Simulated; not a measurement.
**Kick test of a cell of ScF3**

The structure comes from a generated guess, relaxed at this level; another structure or a mixture of phases may lie lower.

Theory: DFT PBE, scalar-relativistic, plane waves, PAW. Cutoff 420 eV; k points 6×6×4 on the computed 16-atom cell (Γ-centred); Gaussian smearing, width 0.02 eV; no spin polarisation.

The cell below (16 atoms, space group P-31c (No. 163)) is relaxed within its symmetry.

```
Sc F
1.0
     5.34171    0.00000    0.00000
    -2.67086    4.62606    0.00000
     0.00000    0.00000    9.68257
Sc F
4 12
Direct
  0.00000 0.00000 0.50000
  0.00000 0.00000 0.00000
  0.66667 0.33333 0.25000
  0.33333 0.66667 0.75000
  0.72715 0.66309 0.37730
  0.93594 0.27285 0.37730
  0.33691 0.06406 0.37730
  0.66309 0.93594 0.62270
  0.06406 0.72715 0.62270
  0.27285 0.33691 0.62270
  0.93594 0.66309 0.12270
  0.72715 0.06406 0.12270
  0.33691 0.27285 0.12270
  0.66309 0.72715 0.87730
  0.27285 0.93594 0.87730
  0.06406 0.33691 0.87730
```

For the test it was strained at random (σ = 1.5 % a component), the atoms were moved at random (σ = 0.15 Å), and all was relaxed again on a coarse 3×3×2 mesh (in the run’s order of axes) with 0.10 eV smearing, with no symmetry imposed.

Question: What happens?

Answer: It returns, within 1 meV/atom of the unmoved cell on that mesh and with the same symmetry when read at 0.1 Å (P-1 at 0.01 Å, so small strains and shifts remain). So it is stable against the distortions that fit this cell and that this random move excites. Modes that don't fit the cell aren't tested.

Wall time of the runs with 16 atoms in the input, where recorded: PBE single point, 1.8 s; PBE cell relaxation (2 runs), 16 to 44 s each. They ran on 4 threads of Arm Neoverse V2. Launch command: `dft run input.yaml --threads 4 --pin off --max-ram 8192MiB --backend cpu --events-out ev --progress --plain --runs-dir out`. This isn't a like-for-like benchmark. The hosts were shared, so the times are rough. The program was a development build.
